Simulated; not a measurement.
## Relaxing titanium (omega (AlB2-type))

Level of theory: DFT, PBE, plane waves (420 eV) with PAW, scalar-relativistic.

k-point mesh 8×8×11, Fermi-Dirac smearing 0.1 eV, no spin polarisation. Cell and atoms relax.

Starting structure:

```xyz
3
Lattice="4.6383 0.0000 0.0000 -2.3191 4.0169 0.0000 0.0000 0.0000 2.8433" Properties=species:S:1:pos:R:3 pbc="T T T"
Ti    0.0000    0.0000    0.0000
Ti    0.0000    2.6779    1.4216
Ti    2.3191    1.3390    1.4216
```

**Question.** What cell does the relaxation end in?

**Answer.** P6/mmm with a = 4.581 Å, c = 2.832 Å (c/a = 0.618); 17.16 Å³ per atom against 17.66 at the start (-2.8 %).

**Question.** How much energy does the relaxation gain?

**Answer.** 5.2 meV per atom.

Cost: the PBE relaxation behind this (3 atoms in its input) took 31 s on one thread of Intel Xeon Platinum 8259CL (Skylake/Cascade Lake). The host was shared with other jobs. The program was a development build.
